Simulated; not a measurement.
# Is this NiGe2Pt structure stable?

It was reached by relaxing an invented guess, and it needn't be the stable form of this composition.

The calculation used DFT PBE, scalar-relativistic, plane waves, PAW. The final run on the 8-atom cell used 420 eV, a Γ-centred 10×6×8 mesh, 0.10 eV smearing and no spin polarisation.

Space group Pmc2_1 (No. 26). a = 3.601 Å, b = 6.055 Å, c = 5.612 Å, α = 90.00°, β = 90.00°, γ = 90.00°
| atom | site | symmetry | x | y | z |
| --- | --- | --- | --- | --- | --- |
| Ni | 2a | m.. | 0.0000 | 0.9476 | 0.0045 |
| Ge | 2a | m.. | 0.0000 | 0.3173 | 0.1842 |
| Ge | 2b | m.. | 0.5000 | 0.1418 | 0.8099 |
| Pt | 2b | m.. | 0.5000 | 0.5674 | 0.0014 |

The zero of energy is the elements' standard structures at the same level; no fitted shifts are applied.

**Question.** These tests were run: energy against the elements; random kick, then relaxation without symmetry; phonons on a 2×1×1 q mesh. What do they show?

**Answer.**

```tsv
test	result
energy against the elements	−0.39 eV/atom
random kick, then relaxation without symmetry	returns
phonons on a 2×1×1 q mesh	no imaginary mode on the mesh
```

It fails none of these tests. Other phases of the system weren't compared here, so this isn't yet thermodynamic stability.

Spin–orbit coupling, which can matter for Pt, is left out. Trial moments died out on the coarse mesh, so the last step has no spin; another magnetic start might hold. The kick test ran on a coarse mesh. The run for the phonons used a 10×6×8 k mesh and Fermi–Dirac smearing of 0.15 eV.

Wall-clock times, where recorded: PBE single point (8 atoms), 67 s; PBE cell relaxation (2 runs, 8 atoms), 3.3 to 3.7 min each; PBE phonon run, 37 min. They ran on 4 threads of AMD EPYC (Zen 3). Launch command: `dft run input.yaml --threads 4 --pin off --max-ram 8192MiB --backend cpu --events-out ev --progress --plain --runs-dir out`. This isn't a like-for-like benchmark. The hosts were shared, and the program was a development build.
